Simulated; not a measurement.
# HgS (rocksalt type): maximally localised Wannier functions

Where do the localised orbitals of HgS (rocksalt type) sit, how far are they spread, and how do the settings change that? The runs, in order: PBE, anion s p, 6×6×6; PBE, anion s p, 4×4×4; PBE, anion s p, 8×8×8; PBE, anion p, 6×6×6; PBE, metal d and anion p, 6×6×6; PBE, metal d, 6×6×6; r2SCAN, anion s p, 6×6×6; r2SCAN, anion p, 6×6×6 (level, trial orbitals, Wannier mesh).

Computed with an electronic-structure code (plane waves, PAW, unless a step's input says otherwise).

4 further runs of the same task are left out: 4 that didn't finish.

## (1) The structure to begin with

Symmetry: Fm-3m, No. 225, cubic system. The conventional cell has a = 5.515 Å, b = 5.515 Å, c = 5.515 Å, α = 90.00°, β = 90.00°, γ = 90.00°. Hg (site symmetry m-3m) is surrounded by 6 S at 2.76 Å. Around S (site symmetry m-3m) lie 6 Hg at 2.76 Å.

As a file:

```cif
data_structure
_symmetry_space_group_name_H-M 'P 1'
_symmetry_Int_Tables_number 1
_cell_length_a 3.8994
_cell_length_b 3.8994
_cell_length_c 3.8994
_cell_angle_alpha 60.000
_cell_angle_beta 60.000
_cell_angle_gamma 60.000
_cell_volume 41.93
loop_
_atom_site_label
_atom_site_type_symbol
_atom_site_fract_x
_atom_site_fract_y
_atom_site_fract_z
_atom_site_occupancy
Hg1 Hg 0.00000 0.00000 0.00000 1
S1 S 0.50000 0.50000 0.50000 1
```

The cell was relaxed beforehand with r2SCAN; those runs aren't shown. No run includes spin-orbit coupling, which matters for Hg.

## (2) PBE, anion s p, 6×6×6

input.yaml

```yaml
crystal:
  lattice:
    - [0.0, 2.7573210706, 2.7573210706]
    - [2.7573210706, 0.0, 2.7573210706]
    - [2.7573210706, 2.7573210706, 0.0]
  atoms:
    - { symbol: Hg, position: [0.0, 0.0, 0.0] }
    - { symbol: S, position: [0.5, 0.5, 0.5] }
kpoints:
  mp_grid: { grid: [6, 6, 6] }
  band_path:
    path:
      - [[0.0, 0.0, 0.0], [0.5, 6.924531640996e-36, 0.5], [0.625, 0.25, 0.625]]
      - [[0.375, 0.375, 0.75], [0.0, 0.0, 0.0], [0.5, 0.5, 0.5], [0.5, 0.25, 0.75], [0.5, 6.924531640996e-36, 0.5]]
    npoints: 10
hamiltonian:
  xc: pbe
scf:
  occupations: { method: fermi_dirac, width: 0.02 }
  n_extra_bands: 6
output:
  forces: false
  stress: false
  eigenvalues: true
  wannier:
    kmesh: [6, 6, 6]
    projections: [{ species: S, l: s, shell: 3 }, { species: S, l: p, shell: 3 }]
    minimise: true
    write_hr: true
    conv_tol: 1.0e-08
    max_iter: 3000
```

Launch:

```bash
$ dft run input.yaml --threads 4 --pin off --max-ram 3686MiB --backend cpu --events-out ev --progress --plain --runs-dir out
```

The log of the run (excerpt; [...] marks lines left out):

```text
Warning: RAYON_NUM_THREADS=4 ignored (pool sized by the plan → 4); use --threads N
scf.n_extra_bands = 6 over 13 filled bands (N_el = 26.0): the run solves 19 bands
[...]
Pseudopotentials: kind: paw
Pseudopotential: Hg, paw, valence charge 20, recommended cutoff 420 eV (normal), Hg.paw
Pseudopotential: S, paw, valence charge 6, recommended cutoff 420 eV (normal), S.paw
Functional definition: PBE
[...]
Crystal: 2 atoms, lattice volume = 41.927 Å³
Basis set: ecut = 420 eV, 869 PW (Γ)
Bands: 19, of which v1, the nominal top of the filled ones, is band 13 counted from 1 (12 counted from 0)
Symmetry: 48 space group operations
Space group: Fm-3m (ITA 225), of the structure as read, at distance tolerance 3.5e-5 Å
k-points: 16 of 216
[...]
WARN: eigensolver did not converge (k=4): 1 band(s) unlocked after 20 sweeps at ethr=1.44e-12 eV (storage-precision floor; scheduled 1.00e-12 eV) (lowest unlocked band 18, counted from 0; max residual 2.89e-6 eV among the unlocked bands, 2.89e-6 eV over every band; other slots of this [...]
the Wannier pass solved 19 of the 216 points of its mesh, and has the states at the others by symmetry: states obtained by the crystal's operations at points that were solved too leave a residual of 3.03e-13 eV (read by the count's bands and the next), within 4.17e-6 eV
SCF converged after 6 iterations
Free energy (F): -14715.414033 eV
[...]
E sigma→0 (E₀):  -14715.412716 eV
Entropy (-TS):   -0.002634 eV (-1.317 meV/atom)
Fermi energy:    11.036510 eV
[...]
--- Band table (eV; the first three rows and the last of 16) ---
  k-point 0: bands = ["-103.2819", "-51.7564", "-51.7564", "-51.7564", "-2.4758", "4.5923", "4.5923", "4.5923", "4.6010", "4.6010", "9.6141", "9.6141", "9.6141", "10.1591", "20.4726", "20.4726", "20.4726", "21.6136", "22.0614"]
[...]
Wannier search: line search 1 of at most 3000: gauge-dependent spread (as the search counts it) 1.5357820 Å², largest recent change 3.6e-1 Å² and fall left 1.5e-3 Å² against conv_tol 1.0e-8 Å², 0 stops escaped
```

Run time: 2.3 s. Hardware: 4 threads of Arm Neoverse N1, shared host; peak memory 0.35 GiB.

The eigensolver's warning concerns residuals under 0.0001 eV, too small to move the results.

wannier.win, as written (k points left out):

```
! dft wannier90 interface
! projections by site (counted from 0) and shell: 1 3S, 1 3P
! states of the run's bands (counted from 1): 5-5, 11-13
! their least projectability: 0.5078
num_bands = 4
num_wann  = 4
num_iter  = 2000
conv_tol = 1e-8
conv_window = 5
guiding_centres = true
write_hr = true

begin unit_cell_cart
Ang
  0.0  2.7573210706  2.7573210706
  2.7573210706  0.0  2.7573210706
  2.7573210706  2.7573210706  0.0
end unit_cell_cart

begin atoms_frac
Hg  0.0  0.0  0.0
S  0.5  0.5  0.5
end atoms_frac

mp_grid = 6 6 6
```

wannier.win names the bands that the functions span: 5, 11-13 (counted from 1; 13 are filled by count, though the bands overlap).

The head of wannier.spreads.toml:

```toml
omega_i_ang2 = 13.562274961599257
omega_d_ang2 = 0.006243443524068629
omega_od_ang2 = 1.0329221645790019
omega_total_ang2 = 14.601440569702328
least_projectability = 0.5078092283967068
b_vectors_match_mmn = true
n_iter = 44
converged = true
rejected_fitted_steps = 1
```

The functions (centres in Å, on-site energies from the highest level of the last filled band):

| n | x | y | z | spread (Å²) | on-site (eV) | nearest atoms | distance (Å) |
| --- | --- | --- | --- | --- | --- | --- | --- |
| 1 | 2.528 | 2.987 | 2.987 | 3.650 | -5.127 | S2 | 0.40 |
| 2 | 2.987 | 2.528 | 2.987 | 3.650 | -5.127 | S2 | 0.40 |
| 3 | 2.528 | 2.528 | 2.528 | 3.650 | -5.127 | S2 | 0.40 |
| 4 | 2.987 | 2.987 | 2.528 | 3.650 | -5.127 | S2 | 0.40 |

The largest hoppings ⟨m, 0|H|n, R⟩, one of each Hermitian pair (signs follow the phases of the functions):

| m | n | R | distance (Å) | t (eV) |
| --- | --- | --- | --- | --- |
| 1 | 2 | 0 0 0 | 0.65 | -2.480 |
| 2 | 3 | 0 0 0 | 0.65 | -2.480 |
| 2 | 4 | 0 0 0 | 0.65 | -2.480 |
| 1 | 3 | 0 0 0 | 0.65 | -2.480 |
| 1 | 4 | 0 0 0 | 0.65 | -2.480 |
| 3 | 4 | 0 0 0 | 0.65 | -2.480 |
| 1 | 2 | 1 -1 0 | 3.25 | -0.449 |
| 2 | 4 | 0 1 -1 | 3.25 | -0.449 |

Interpolated bands at the corners of the path, eV from the highest level of the last filled band:

| point | e1 | e2 | e3 | e4 |
| --- | --- | --- | --- | --- |
| Γ | -13.56 | -1.47 | -1.47 | -1.47 |
| X | -12.57 | -4.73 | -2.76 | -2.76 |
| U | -12.42 | -4.38 | -3.88 | -1.69 |
| K | -12.42 | -4.38 | -3.88 | -1.69 |
| Γ | -13.56 | -1.47 | -1.47 | -1.47 |
| L | -12.33 | -5.12 | 0.00 | 0.00 |
| W | -12.40 | -4.03 | -3.65 | -3.55 |
| X | -12.57 | -4.73 | -2.76 | -2.76 |

Along the path each interpolated band stays within 0.01, 0.28, 0.23, 0.07 eV of the nearest computed level, from the lowest band up.

## (3) PBE, anion s p, 4×4×4

Edit input.yaml of step 2 so:

```diff
@@ -25,3 +25,3 @@
   wannier:
-    kmesh: [6, 6, 6]
+    kmesh: [4, 4, 4]
     projections: [{ species: S, l: s, shell: 3 }, { species: S, l: p, shell: 3 }]
```

Launch:

```bash
$ dft run input.yaml --threads 4 --pin off --max-ram 3686MiB --backend cpu --events-out ev --progress --plain --runs-dir out
```

The log of the run (excerpt; [...] marks lines left out):

```text
Warning: RAYON_NUM_THREADS=4 ignored (pool sized by the plan → 4); use --threads N
scf.n_extra_bands = 6 over 13 filled bands (N_el = 26.0): the run solves 19 bands
[...]
[... 4 set-up lines as earlier in the session ...]
[...]
Crystal: 2 atoms, lattice volume = 41.927 Å³
[...]
Entropy (-TS):   -0.002634 eV (-1.317 meV/atom)
Fermi energy:    11.036510 eV
[...]
--- Band table (eV; the first three rows and the last of 16) ---
  k-point 0: bands = ["-103.2819", "-51.7564", "-51.7564", "-51.7564", "-2.4758", "4.5923", "4.5923", "4.5923", "4.6010", "4.6010", "9.6141", "9.6141", "9.6141", "10.1591", "20.4726", "20.4726", "20.4726", "21.6136", "22.0614"]
[...]
Wannier search: line search 1 of at most 3000: gauge-dependent spread (as the search counts it) 1.3943236 Å², largest recent change 2.1e-1 Å² and fall left 5.1e-4 Å² against conv_tol 1.0e-8 Å², 0 stops escaped
```

Run time: 1.7 s. Hardware: 4 threads of Arm Neoverse N1, shared host; peak memory 0.32 GiB.

wannier.win names the bands that the functions span: 5, 11-13 (counted from 1; 13 are filled by count, though the bands overlap).

The head of wannier.spreads.toml:

```toml
omega_i_ang2 = 11.170121680550132
omega_d_ang2 = 0.008224834919925844
omega_od_ang2 = 0.9051711032745728
omega_total_ang2 = 12.083517618744631
least_projectability = 0.5078092283844512
b_vectors_match_mmn = true
n_iter = 28
converged = true
rejected_fitted_steps = 0
```

The functions (centres in Å, on-site energies from the highest level of the last filled band):

| n | x | y | z | spread (Å²) | on-site (eV) | nearest atoms | distance (Å) |
| --- | --- | --- | --- | --- | --- | --- | --- |
| 1 | 2.510 | 3.005 | 3.005 | 3.021 | -5.115 | S2 | 0.43 |
| 2 | 3.005 | 3.005 | 2.510 | 3.021 | -5.115 | S2 | 0.43 |
| 3 | 2.510 | 2.510 | 2.510 | 3.021 | -5.115 | S2 | 0.43 |
| 4 | 3.005 | 2.510 | 3.005 | 3.021 | -5.115 | S2 | 0.43 |

Along the path each interpolated band stays within 0.03, 0.47, 0.32, 0.21 eV of the nearest computed level, from the lowest band up.

## (4) PBE, anion s p, 8×8×8

Edit input.yaml of step 3 so:

```diff
@@ -25,3 +25,3 @@
   wannier:
-    kmesh: [4, 4, 4]
+    kmesh: [8, 8, 8]
     projections: [{ species: S, l: s, shell: 3 }, { species: S, l: p, shell: 3 }]
@@ -31 +31,5 @@
     max_iter: 3000
+  write_density: true
+  write_potential: true
+  elf: true
+  volumetric_format: npy
```

Launch:

```bash
$ dft run input.yaml --threads 4 --pin off --max-ram 3686MiB --backend cpu --events-out ev --progress --plain --runs-dir out
```

The log of the run (excerpt; [...] marks lines left out):

```text
Warning: RAYON_NUM_THREADS=4 ignored (pool sized by the plan → 4); use --threads N
scf.n_extra_bands = 6 over 13 filled bands (N_el = 26.0): the run solves 19 bands
[...]
[... 4 set-up lines as earlier in the session ...]
[...]
Crystal: 2 atoms, lattice volume = 41.927 Å³
Basis set: ecut = 420 eV, 869 PW (Γ)
Bands: 19, of which v1, the nominal top of the filled ones, is band 13 counted from 1 (12 counted from 0)
[...]
WARN: eigensolver did not converge (k=5): 1 band(s) unlocked after 20 sweeps at ethr=1.47e-12 eV (storage-precision floor; scheduled 1.00e-12 eV) (lowest unlocked band 18, counted from 0; max residual 1.51e-5 eV among the unlocked bands, 1.51e-5 eV over every band; other slots of this [...]
SCF converged after 6 iterations
Free energy (F): -14715.414033 eV
[...]
E sigma→0 (E₀):  -14715.412716 eV
Entropy (-TS):   -0.002634 eV (-1.317 meV/atom)
Fermi energy:    11.036510 eV
[...]
--- Band table (eV; the first three rows and the last of 16) ---
  k-point 0: bands = ["-103.2819", "-51.7564", "-51.7564", "-51.7564", "-2.4758", "4.5923", "4.5923", "4.5923", "4.6010", "4.6010", "9.6141", "9.6141", "9.6141", "10.1591", "20.4726", "20.4726", "20.4726", "21.6136", "22.0614"]
[...]
Wannier search: line search 1 of at most 3000: gauge-dependent spread (as the search counts it) 1.5749435 Å², largest recent change 4.5e-1 Å² and fall left 1.5e-3 Å² against conv_tol 1.0e-8 Å², 0 stops escaped
```

It took 3.3 s on 4 threads of Arm Neoverse N1, shared host; peak memory 0.41 GiB.

The eigensolver's warning concerns residuals under 0.0001 eV, too small to move the results.

wannier.win names the bands that the functions span: 5, 11-13 (counted from 1; 13 are filled by count, though the bands overlap).

The head of wannier.spreads.toml:

```toml
omega_i_ang2 = 14.707754247197158
omega_d_ang2 = 0.0055345531257858785
omega_od_ang2 = 1.0615388385049864
omega_total_ang2 = 15.774827638827931
least_projectability = 0.5078092283854453
b_vectors_match_mmn = true
n_iter = 33
converged = true
rejected_fitted_steps = 0
```

The functions (centres in Å, on-site energies from the highest level of the last filled band):

| n | x | y | z | spread (Å²) | on-site (eV) | nearest atoms | distance (Å) |
| --- | --- | --- | --- | --- | --- | --- | --- |
| 1 | 2.979 | 2.535 | 2.979 | 3.944 | -5.129 | S2 | 0.38 |
| 2 | 2.979 | 2.979 | 2.535 | 3.944 | -5.129 | S2 | 0.38 |
| 3 | 2.535 | 2.535 | 2.535 | 3.944 | -5.129 | S2 | 0.38 |
| 4 | 2.535 | 2.979 | 2.979 | 3.944 | -5.129 | S2 | 0.38 |

Along the path each interpolated band stays within 0.00, 0.20, 0.11, 0.02 eV of the nearest computed level, from the lowest band up.

## (5) PBE, anion p, 6×6×6

Edit input.yaml of step 4 so:

```diff
@@ -25,4 +25,4 @@
   wannier:
-    kmesh: [8, 8, 8]
-    projections: [{ species: S, l: s, shell: 3 }, { species: S, l: p, shell: 3 }]
+    kmesh: [6, 6, 6]
+    projections: [{ species: S, l: p, shell: 3 }]
     minimise: true
@@ -31,5 +31 @@
     max_iter: 3000
-  write_density: true
-  write_potential: true
-  elf: true
-  volumetric_format: npy
```

Launch:

```bash
$ dft run input.yaml --threads 4 --pin off --max-ram 3686MiB --backend cpu --events-out ev --progress --plain --runs-dir out
```

The log of the run (excerpt; [...] marks lines left out):

```text
Warning: RAYON_NUM_THREADS=4 ignored (pool sized by the plan → 4); use --threads N
scf.n_extra_bands = 6 over 13 filled bands (N_el = 26.0): the run solves 19 bands
[...]
[... 4 set-up lines as earlier in the session ...]
[...]
Crystal: 2 atoms, lattice volume = 41.927 Å³
Basis set: ecut = 420 eV, 869 PW (Γ)
Bands: 19, of which v1, the nominal top of the filled ones, is band 13 counted from 1 (12 counted from 0)
[...]
WARN: eigensolver did not converge (k=4): 1 band(s) unlocked after 20 sweeps at ethr=1.44e-12 eV (storage-precision floor; scheduled 1.00e-12 eV) (lowest unlocked band 18, counted from 0; max residual 2.89e-6 eV among the unlocked bands, 2.89e-6 eV over every band; other slots of this [...]
SCF converged after 6 iterations
Free energy (F): -14715.414033 eV
[...]
E sigma→0 (E₀):  -14715.412716 eV
Entropy (-TS):   -0.002634 eV (-1.317 meV/atom)
Fermi energy:    11.036510 eV
[...]
--- Band table (eV; the first three rows and the last of 16) ---
  k-point 0: bands = ["-103.2819", "-51.7564", "-51.7564", "-51.7564", "-2.4758", "4.5923", "4.5923", "4.5923", "4.6010", "4.6010", "9.6141", "9.6141", "9.6141", "10.1591", "20.4726", "20.4726", "20.4726", "21.6136", "22.0614"]
[...]
Wannier search: line search 1 of at most 3000: gauge-dependent spread (as the search counts it) 0.4570532 Å², largest recent change 7.3e-2 Å² and fall left 2.1e-4 Å² against conv_tol 1.0e-8 Å², 0 stops escaped
```

It took 2.1 s on 4 threads of Arm Neoverse N1, shared host; peak memory 0.34 GiB.

The eigensolver's warning concerns residuals under 0.0001 eV, too small to move the results.

wannier.win names the bands that the functions span: 11-13 (counted from 1; 13 are filled by count, though the bands overlap).

The head of wannier.spreads.toml:

```toml
omega_i_ang2 = 13.376171854565492
omega_d_ang2 = 0.000000000000000000000000012196840277922046
omega_od_ang2 = 0.36254384761809083
omega_total_ang2 = 13.738715702183582
least_projectability = 0.4694524964294683
b_vectors_match_mmn = true
n_iter = 28
converged = true
rejected_fitted_steps = 0
```

The functions (centres in Å, on-site energies from the highest level of the last filled band):

| n | x | y | z | spread (Å²) | on-site (eV) | nearest atoms | distance (Å) |
| --- | --- | --- | --- | --- | --- | --- | --- |
| 1 | 2.757 | 2.757 | 2.757 | 4.580 | -2.637 | S2 | 0.00 |
| 2 | 2.757 | 2.757 | 2.757 | 4.580 | -2.637 | S2 | 0.00 |
| 3 | 2.757 | 2.757 | 2.757 | 4.580 | -2.637 | S2 | 0.00 |

The largest hoppings ⟨m, 0|H|n, R⟩, one of each Hermitian pair (signs follow the phases of the functions):

| m | n | R | distance (Å) | t (eV) |
| --- | --- | --- | --- | --- |
| 3 | 3 | 1 -1 0 | 3.90 | 0.590 |
| 1 | 1 | 1 0 0 | 3.90 | 0.590 |
| 2 | 2 | 1 0 -1 | 3.90 | 0.590 |
| 1 | 3 | 0 1 0 | 3.90 | -0.335 |
| 3 | 1 | 0 1 0 | 3.90 | -0.335 |
| 3 | 2 | 0 1 -1 | 3.90 | 0.335 |
| 2 | 3 | 0 1 -1 | 3.90 | 0.335 |
| 2 | 1 | 0 0 1 | 3.90 | 0.335 |

Interpolated bands at the corners of the path, eV from the highest level of the last filled band:

| point | e1 | e2 | e3 |
| --- | --- | --- | --- |
| Γ | -1.47 | -1.47 | -1.47 |
| X | -4.73 | -2.76 | -2.76 |
| U | -4.38 | -3.88 | -1.70 |
| K | -4.38 | -3.88 | -1.70 |
| Γ | -1.47 | -1.47 | -1.47 |
| L | -5.12 | 0.00 | 0.00 |
| W | -4.04 | -3.60 | -3.60 |
| X | -4.73 | -2.76 | -2.76 |

Along the path each interpolated band stays within 0.28, 0.23, 0.08 eV of the nearest computed level, from the lowest band up.

(Continued in part 2 of 3.)
